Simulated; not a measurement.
Elements on the sites of an ideal fcc lattice, at a guessed lattice constant:

```
Cu Rh Au
1.0
    -5.79294    3.86196    1.93098
     5.79294    3.86196   -1.93098
    -1.93098   -3.86196   -5.79294
Cu Rh Au
2 15 3
Direct
  0.55000 0.85000 0.90000
  0.85000 0.95000 0.30000
  0.05000 0.35000 0.90000
  0.10000 0.70000 0.80000
  0.15000 0.05000 0.70000
  0.25000 0.75000 0.50000
  0.60000 0.20000 0.80000
  0.65000 0.55000 0.70000
  0.70000 0.90000 0.60000
  0.30000 0.10000 0.40000
  0.35000 0.45000 0.30000
  0.75000 0.25000 0.50000
  0.80000 0.60000 0.40000
  0.45000 0.15000 0.10000
  0.50000 0.50000 0.00000
  0.90000 0.30000 0.20000
  0.95000 0.65000 0.10000
  0.20000 0.40000 0.60000
  0.40000 0.80000 0.20000
  0.00000 0.00000 0.00000
```

Cell and atoms were relaxed without symmetry on coarser meshes and computed once more. Method: DFT PBEsol, scalar-relativistic, plane waves, PAW.

Settings: cutoff 420 eV, Γ-centred mesh 6×6×6 on the computed 20-atom cell, Gaussian smearing of 0.10 eV; no spin polarisation.

The relaxation ran on 2×2×2 (shifted) k points with a smearing of 0.1 eV, from sites shaken by 0.02 Å.

Q: What does the relaxation give?

A: A volume of 13.89 Å³/atom and no gap on the mesh. It lies 0.10 eV/atom above the elements' standard states (static lattices, no corrections for gases). The atoms leave their sites by 0.06 Å (root mean square) and 0.12 Å at most, and the cell stretches by up to 0.6 % at fixed volume.

```
Cu Rh Au
1.0
    -5.72897    3.80432    1.88596
     5.75223    3.84562   -1.89876
    -1.93109   -3.82119   -5.68844
Cu Rh Au
2 15 3
Direct
  0.54939 0.85282 0.89554
  0.85208 0.94820 0.30565
  0.04361 0.34368 0.89948
  0.09415 0.70213 0.79438
  0.15043 0.04595 0.70366
  0.25102 0.75507 0.49756
  0.59713 0.19816 0.79520
  0.65230 0.54511 0.69907
  0.70072 0.90051 0.60060
  0.30730 0.09889 0.40682
  0.35785 0.45735 0.30174
  0.74916 0.25591 0.50215
  0.80433 0.60286 0.40601
  0.45644 0.15787 0.10089
  0.50408 0.49021 0.00297
  0.89738 0.31080 0.19824
  0.94504 0.64316 0.10033
  0.20073 0.40051 0.60060
  0.41070 0.80296 0.19034
  0.99077 0.99807 0.01086
```

The final mesh leaves forces up to 0.22 eV/Å and stresses up to 1.0 GPa: the relaxation ran on a coarser mesh, so the cell's shape, its bonds and its energy belong partly to that mesh.

Spin-orbit coupling is left out, which matters for the bands of heavy elements.

Cost: 2 runs of about 11 core-minutes in all (earlier runs that led there not counted), on Intel Xeon 6975P-C (Granite Rapids) (shared hosts).